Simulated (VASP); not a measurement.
TiTe:

```xyz
2
Lattice="0.0000 3.1251 3.1251 3.1251 0.0000 3.1251 3.1251 3.1251 0.0000" Properties=species:S:1:pos:R:3 pbc="T T T"
Ti    0.0000    0.0000    0.0000
Te    1.5626    1.5626    1.5626
```

The cell comes from a database or a generator and needn't be the stable form of this composition.

Base run:

| Property | Result |
| --- | --- |
| Program | VASP 6.6.1 |
| Functional | r2SCAN |
| Potentials or basis | VASP PAW PBE potentials, release 64 (Ti_sv, Te) |
| Cutoff | 520 eV |
| k mesh | 10 × 10 × 10 |
| Occupations | fermi-dirac, width 0.03 eV |
| Spin | no spin polarisation |

Its results: band gap on the k mesh none (metal or under the smearing width); pressure -0.6 GPa.

The run is repeated on the same cell with these changes: functional from r2SCAN to PBE; further incar settings from ALGO = Normal; EDIFF = 1e-06; NBANDS = 16 to ALGO = Fast; EDIFF = 1e-07; NBANDS = 16. What comes out?

Band gap on the k mesh none (metal or under the smearing width); pressure 0.0 GPa.

Caveats: the PAW data sets were made with another functional, which shifts forces and pressure a little (some runs).

Not every run made on this cell is shown here.

Wall-clock times with 2 atoms in the input: PBE single point, 64 s; r2SCAN single point, 2.4 min. They ran on one MPI rank of AMD EPYC 9R45 (Zen 5). Launch command: `mpirun -np 1 vasp_std > vasp.out`. The times give a sense of scale, and aren't a controlled comparison. The hosts were shared with other jobs, which can slow a run.
